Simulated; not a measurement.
## Formation energy of rocksalt-structured ThN

The computed numbers are results of r²SCAN, scalar-relativistic (no spin polarisation) in a plane-wave PAW code at 500 eV, Γ-centred 12×12×12 mesh, 0.05 eV Gaussian smearing; PAW files: the program's generated set soft_2.

The start was a prototype's sites filled with these elements; the Crystallography Open Database holds the compound in this structure.

It takes space group Fm-3m (No. 225, cubic). Conventional cell: a = 5.169 Å, b = 5.169 Å, c = 5.169 Å, α = 90.00°, β = 90.00°, γ = 90.00°. Around Th (site symmetry m-3m) lie 6 N at 2.58 Å. Around N (site symmetry m-3m) lie 6 Th at 2.58 Å. (Shells end 15 % past the nearest neighbour.)

The elements were computed in their standard states (gases as isolated molecules) with the same datasets, cutoff and functional (metals past bismuth relaxed, though not below 94.5 % of their measured volumes, the rest of the way estimated from pressure and bulk modulus). Absolute energies hang on the potentials; compare differences alone.

Energy of the relaxed cell (2 atoms, smearing extrapolated to zero): -13632.825 eV. Elements, in eV/atom: Th -13244.567, N -384.812.

What is the formation energy?

[-13632.825 − (1 × -13244.567 + 1 × -384.812)] / 2 = -1.72 eV/atom, or -166 kJ per mole of atoms.

The value is for 0 K, without zero-point energy and without any correction for the binding of gas molecules. The functional's error in the binding of N₂ enters directly. A negative value shows stability against the elements alone, not against other compounds or structures.

With 17 valence electrons in the calculation's cell and no magnetic order, the bands, two electrons each, can't all be full or empty: band theory demands a metal. (Only strong correlation, outside this picture, could make a Mott insulator of it.) A formal count (Th⁴⁺, N³⁻) leaves 1 electron a formula unit beyond the anions' closed shells. It goes into the bands above the anion p states, which fits the metal found.

For elements this heavy, spin–orbit coupling would shift levels and gaps; it isn't included here. Spin polarisation wasn't tried.

Cost: 6 of the runs behind this (r2SCAN single point; inputs of 2 atoms) took 4.8 to 22 s of wall time each (median 5.6 s), on 2 threads (processor not recorded). Launch command: `dft run input.yaml --threads 2 --pin off --max-ram 2662MiB --backend cpu --events-out ev --progress --plain --runs-dir out`. The program was a development build.
